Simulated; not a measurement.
**Polymorphs of Cd₃HgSe₄**

These are results of an electronic-structure code, DFT PBE, scalar-relativistic, plane waves, PAW, not measurements. All cells share a 420 eV cutoff and Γ-centred k meshes spaced at most about 0.3 Å⁻¹ (about 0.25 or finer for metals, 2π included). No spin polarisation.

Formation energies are uncorrected and refer to the elements' standard structures at the same level. The references include crystalline Hg.

These are static total energies at zero pressure. The comparison covers the computed candidates alone. The k mesh leaves some 4 meV/atom of noise in the energy of each metallic cell. These runs have no spin–orbit coupling, which can matter for Hg. Kohn–Sham gaps at this level usually fall short of measured ones. The missing spin–orbit coupling can work the other way here. The reference form of Se is held partly by dispersion forces, which this level lacks.

Invented guesses were relaxed alike, and ends that match in structure were merged. ΔE counts from the first row. Coordination counts Se atoms around Cd and Hg (those within 1.25 times the shortest such distance or 1.15 times the sum of covalent radii, 1.27 where that leaves under three). The ends were matched against large subsets of the Crystallography Open Database and the Materials Project, so a missing match doesn't prove that a structure is unreported.

```tsv
#	reached from	type and space group	atoms	Å³/atom	coordination	ΔE (meV/atom)	gap on mesh (eV)	in databases
1	Cd and Hg ordered on zinc blende sites	P-4m2 (No. 115)	8	30.0	Cd 4, Hg 4	0	0.09	no match
2	Cd and Hg ordered on zinc blende sites	I-42m (No. 121)	8	30.0	Cd 4, Hg 4	0	0.11	no match
3	Cd and Hg ordered on zinc blende sites	P-43m (No. 215)	8	30.0	Cd 4, Hg 4	0	0.10	no match
4	Cd and Hg ordered on wurtzite sites	P3m1 (No. 156)	8	30.0	Cd 4, Hg 4	2	0.00	no match
```

The first two are tied within the noise. The first: Space group P-4m2 (No. 115), tetragonal, a = 4.398 Å, c = 12.393 Å. Cd on a site of symmetry 2mm has 4 Se at 2.68 Å; Cd on a site of symmetry -4m2 has 4 Se at 2.68 Å; around Hg lie 4 Se at 2.71 Å; around Se on its first site lie 2 Cd at 2.68 Å and 2 Hg at 2.71 Å; Se on its second site is surrounded by 4 Cd at 2.68 Å. Its energy over the elements is −0.527 eV/atom. It lies below the elements, which doesn't yet make it stable against other compounds or structures. An observed structure of this formula, if there is one, may be missing.

```cif
data_structure
_symmetry_space_group_name_H-M 'P-4m2'
_symmetry_Int_Tables_number 115
_cell_length_a 4.3977
_cell_length_b 4.3977
_cell_length_c 12.3927
_cell_angle_alpha 90.000
_cell_angle_beta 90.000
_cell_angle_gamma 90.000
_cell_volume 239.68
loop_
_atom_site_label
_atom_site_type_symbol
_atom_site_symmetry_multiplicity
_atom_site_Wyckoff_symbol
_atom_site_fract_x
_atom_site_fract_y
_atom_site_fract_z
_atom_site_occupancy
Cd1 Cd 2 e 0.00000 0.00000 0.74861 1
Cd2 Cd 1 c 0.50000 0.50000 0.50000 1
Hg1 Hg 1 b 0.50000 0.50000 0.00000 1
Se1 Se 2 g 0.50000 0.00000 0.87265 1
Se2 Se 2 g 0.50000 0.00000 0.37570 1
```

The second: Space group I-42m (No. 121), tetragonal, a = 6.212 Å, c = 12.426 Å. Around Cd on a site of symmetry -42m lie 4 Se at 2.68 Å; Cd on a site of symmetry -4 has 4 Se at 2.68 Å; Hg is surrounded by 4 Se at 2.71 Å; around Se lie 3 Cd at 2.68 Å and 1 Hg at 2.71 Å. Counting Se atoms around Cd and Hg, the first and the second both have Cd 4, Hg 4. Cells relaxed within their symmetry can be saddle points.
